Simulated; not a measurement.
# BaCaTe2 (ordering on rocksalt) under strain

BaCaTe2 as one 4-atom ordering (R-3m) on the rocksalt lattice, relaxed with r2SCAN. The symmetry is R-3m (No. 166, trigonal); a = 4.748 Å, c = 23.337 Å in the conventional setting, 37.96 Å³ an atom. Around Ca lie 6 Te at 3.25 Å; around Ba lie 6 Te at 3.48 Å; around Te lie 3 Ca at 3.25 Å and 3 Ba at 3.48 Å.

The axes x, y and z are those of this cell:
```
Ca Ba Te
1.0
     2.37387    1.37056    7.77908
    -2.37387    1.37056    7.77908
     0.00000   -2.74111    7.77908
Ca Ba Te
1 1 2
Direct
  0.00000 0.00000 0.00000
  0.50000 0.50000 0.50000
  0.25848 0.25848 0.25848
  0.74152 0.74152 0.74152
```

Unstrained: PBE gives an indirect gap of 1.488 eV, from Γ to F; the least direct gap is 2.179 eV at F. r2SCAN gives an indirect gap of 1.855 eV, from Γ to F; the least direct gap is 2.560 eV at F. With HSE06 the valence top lies at Γ and the conduction bottom at F, 2.197 eV higher; the smallest vertical gap, at F, is 2.973 eV. Meshes: PBE 6×6×6, r2SCAN 6×6×6, HSE06 4×4×4. Strains are changes of length per length. After each strain the atoms were relaxed again with r2SCAN within the symmetry that the strain leaves, so tilts or polar shifts that break it weren't tested; points keep the names that they have in the unstrained zone. These are computed values for a spin-unpolarised cell that may be hypothetical; none is a measurement.

Changes of the least gap in eV (an overlap counts as a negative gap):

| strain | volume change (%) | space group | PBE | r2SCAN | HSE06 | energy rise, r2SCAN (meV/atom) |
| --- | --- | --- | --- | --- | --- | --- |
| isotropic -1.43 % on every length | -4.2 | R-3m | -0.112 | -0.112 | -0.120 | 8.1 |
| uniaxial +1.41 % along z | +1.4 | R-3m | +0.066 | +0.067 | – | 1.3 |

Isotropic -1.43 % on every length. HSE06: the gap goes from 2.197 to 2.077 eV (-0.120 eV); with r2SCAN the top three valence levels at Γ, grouped 1+2 from the top over 81 meV, become 1+2 over 91 meV. Stress change with r2SCAN, compression positive: xx +1.64, yy +1.64, zz +1.68 GPa. For HSE06, dE_g/d ln V = 2.8 eV over this step.

Uniaxial +1.41 % along z, other directions held. r2SCAN: the gap goes from 1.855 to 1.922 eV (+0.067 eV); with r2SCAN the top three valence levels at Γ, grouped 1+2 from the top over 81 meV, become 1+2 over 14 meV. Stress change with r2SCAN, compression positive: xx -0.33, yy -0.33, zz -0.80 GPa.

No spin-orbit coupling is included; it can move band edges with weight on the heavy atoms by tenths of an eV.

The splittings at Γ are without spin-orbit coupling, which regroups them where it is of like size or larger.

Wall time of the runs with 4 atoms in the input: PBE single point (2 runs), 3.1 to 3.5 s each on 4 threads; PBE band structure, 6.8 s on 2 threads; r2SCAN single point (3 runs), 6.8 to 8.9 s each on 2 to 4 threads; PBE relaxation, 18 s on 2 threads; r2SCAN relaxation, 20 s on 2 threads; HSE06 single point (2 runs), 1.9 to 3.1 min each on 2 to 4 threads. They ran on Arm Neoverse V1 (where recorded). The times give a sense of scale, and aren't a controlled comparison. Some hosts were shared with other jobs. The program was a development build.
